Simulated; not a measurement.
# Computed Hubbard U of YbSe under several protocols (linear response)

```
Yb Se
1.0
     0.00000    2.93350    2.93350
     2.93350    0.00000    2.93350
     2.93350    2.93350    0.00000
Yb Se
1 1
Cartesian
  2.9335 2.9335 2.9335
  0.0000 0.0000 0.0000
```

Plane waves and PAW, scalar-relativistic (no spin–orbit coupling), 8×8×8 k-mesh, space group Fm-3m; spin: none. U acts on the Yb 4f shell and is computed by perturbation theory on the q mesh given, once.

(1) Which U does each protocol give?

Results:

(1) 
```csv
functional,mode,start,q mesh,projectors,cutoff (eV),U (eV),occupation in the last response cycle,gap with U
PBE,one shot,U = 0,2×2×2,all electron orthogonalised atomic,420,Yb 4f: 8.30,13.82,1.30 eV
PBE,one shot,U = 0,2×2×2,all electron atomic,420,Yb 4f: 8.64,13.85,1.20 eV
```

With all else alike, changing the projectors from all electron orthogonalised atomic to all electron atomic moves U by +0.34 eV. Of 5 runs of this kind 3 are left out: 1 didn't converge, 1 repeats the settings of a row above, 1 is in doubt (a U out of range, a response too weak to invert, a state that may not be the lowest or a known fault).

Caveats: near a full or half-full shell U depends strongly on the state from which it is measured; the q mesh wasn't varied.

Run times: two timed runs behind this (inputs of 2 atoms) took 16 s of wall time each, on 4 threads of Arm Neoverse V2. Launch command: `dft run input.yaml --threads 4 --pin off --max-ram 6144MiB --backend cpu --events-out ev --progress --plain --runs-dir out`. The hosts were shared, and the program was a development build.
